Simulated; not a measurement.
LuScAs₂ as one 4-atom ordering (P4/mmm) on the rocksalt lattice, relaxed with r2SCAN. The symmetry is P4/mmm (No. 123, tetragonal); a = 3.947 Å, c = 5.580 Å in the conventional setting, 21.73 Å³ an atom. Sc is surrounded by 6 As at 2.79 Å; As is surrounded by 2 Sc at 2.79 Å and 4 Lu at 2.79 Å; Lu is surrounded by 6 As at 2.79 Å; As is surrounded by 2 Lu at 2.79 Å and 4 Sc at 2.79 Å.

The questions ask for values computed with an electronic-structure code on this geometry. The cell comes from a prototype generator: it can be a known phase or a hypothetical one. No magnetic order is allowed.

(1) What gap does r2SCAN give, and where are the band edges?

(2) Estimate the gap with PBE on 6×6×6.

(3) What does PBE+SOC give for the gap (6×6×6 mesh)?

(4) What do these levels agree on?

Results:

(1) r2SCAN gives no gap: the lowest nominally empty band dips 1.00 eV below the top of the last filled one (its bottom at M, the top at Γ), so the cell is a metal or semimetal at this level.

(2) PBE gives no gap: the lowest nominally empty band dips 1.29 eV below the top of the last filled one (its bottom at M, the top at Γ), so the cell is a metal or semimetal at this level.

(3) PBE+SOC gives no gap: the lowest nominally empty band dips 1.44 eV below the top of the last filled one (its bottom at M, the top at Γ), so the cell is a metal or semimetal at this level. Spin-orbit coupling itself accounts for -0.15 eV.

(4) No level opens a gap, but no hybrid is among them, and semilocal functionals can close a real gap.

Only the levels marked +SOC include spin-orbit coupling.

Timing: 5 timed runs behind this (inputs of 4 atoms) took 15 s to 1.7 min of wall time each (median 52 s), on 2 threads (processor not recorded). Among them: PBE band structure, 15 s; r2SCAN single point, 31 s; PBE relaxation, 52 s; r2SCAN relaxation, 62 s. Launch command: `dft run input.yaml --threads 2 --pin off --max-ram 2211MiB --backend cpu --events-out ev --progress --plain --runs-dir out`. This isn't a like-for-like benchmark. The program was a development build.
